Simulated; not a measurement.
Structures of Zn2Os: which is lowest?

Plane-wave DFT with scalar-relativistic PAW potentials, cutoff 420 eV, Γ-centred meshes chosen by cell and gap, Gaussian smearing with energies taken to zero width. Every cell was relaxed (cell and atoms) in a run of its own, within the symmetry of its start. Functional: PBE.

Relaxed structures (starts from databases or built by putting these elements on another compound's sites):
A. P4/mmm, 3 atoms in the computed cell, a = 4.500 Å, c = 2.622 Å; sites (symmetry × multiplicity) Zn mmm. × 2, Os 4/mmm × 1; start: built
B. P6/mmm, 3 atoms in the computed cell, a = 4.287 Å, c = 2.632 Å; sites (symmetry × multiplicity) Zn -6m2 × 2, Os 6/mmm × 1; start: built

Rank them by energy. Could pressure change the order?

| structure | group | E − E(lowest) (meV/atom) | V (Å³/atom) | gap on mesh (eV) |
| --- | --- | --- | --- | --- |
| A | P4/mmm | 0.0 | 17.70 | 0.00 |
| B | P6/mmm | 12.8 | 13.97 | 0.00 |

A is lowest, 13 meV/atom under B. B is denser by 3.74 Å³/atom, so pressure favours it: ΔE/ΔV, with ΔE in eV and 1 eV/Å³ = 160.2 GPa, gives about 0.5 GPa for equal enthalpy if both cells were rigid, a rough figure since the two compress differently. Other structures may lie lower than all of these, and vibrations aren't counted.

Spin-orbit coupling is left out, which matters for the bands of heavy elements.

Cost: of two timed runs behind this (PBE cell relaxation; inputs of 3 atoms), the shorter needed 59 s of wall time and the longer 62 s, on one thread of Arm Neoverse V1. Launch command: `dft run input.yaml --threads 1 --pin off --max-ram 2560MiB --backend cpu --events-out ev --progress --plain --runs-dir out`. The hosts were shared with other jobs. The program was a development build.
